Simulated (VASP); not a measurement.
# GaAs: ion-clamped dielectric tensor

GaAs, F-43m (no. 216), 2 atoms in the cell. LDA, ion-clamped dielectric tensor and Born charges; PAW potentials As, Ga_d (LDA set).

Geometry: relaxed with this functional.

## Input

INCAR:
```
SYSTEM = GaAs
PREC = Accurate
ENCUT = 460
EDIFF = 1E-8
ISMEAR = 0
SIGMA = 0.02
LREAL = .FALSE.
LASPH = .TRUE.
ALGO = Normal
NELM = 120
LWAVE = .FALSE.
LCHARG = .FALSE.
GGA = CA
LEPSILON = .TRUE.
KPAR = 2
```

KPOINTS:
```
Automatic mesh
0
Gamma
  14 14 14
  0 0 0
```

POSCAR:
```
GaAs
1.0
    0.0000000000      2.8054960806      2.8054960806
    2.8054960806      0.0000000000      2.8054960806
    2.8054960806      2.8054960806      0.0000000000
As Ga
1 1
Direct
    0.7500000000      0.7500000000      0.7500000000
    0.0000000000      0.0000000000      0.0000000000
```

Commands:
```
cat potpaw_LDA.64/As/POTCAR potpaw_LDA.64/Ga_d/POTCAR > POTCAR
mpirun -np 2 vasp_std > vasp.out
```

## Result

- Ion-clamped dielectric constant, mean: 16.60
- Refractive index at zero frequency, mean: 4.07

Ion-clamped dielectric tensor:

|  | x | y | z |
|---|---|---|---|
| x | 16.60 | -0.00 | -0.00 |
| y | -0.00 | 16.60 | -0.00 |
| z | -0.00 | 0.00 | 16.60 |

Born effective charges (e):

| atom | xx | yy | zz | largest off-diagonal |
|---|---|---|---|---|
| As1 | -2.07 | -2.07 | -2.07 | 0.00 |
| Ga2 | 2.07 | 2.07 | 2.07 | 0.00 |

Limits: this functional's small gap, on a mesh that holds the zone centre, inflates the dielectric response, so the values lie over the material's own; the cell was relaxed beforehand at a higher cutoff and on a dense mesh; whether these settings would do for relaxing it wasn't tried.

VASP 6.6.1 took 226 s on 2 cores (Intel Xeon 6975P-C (Granite Rapids)), a shared host.
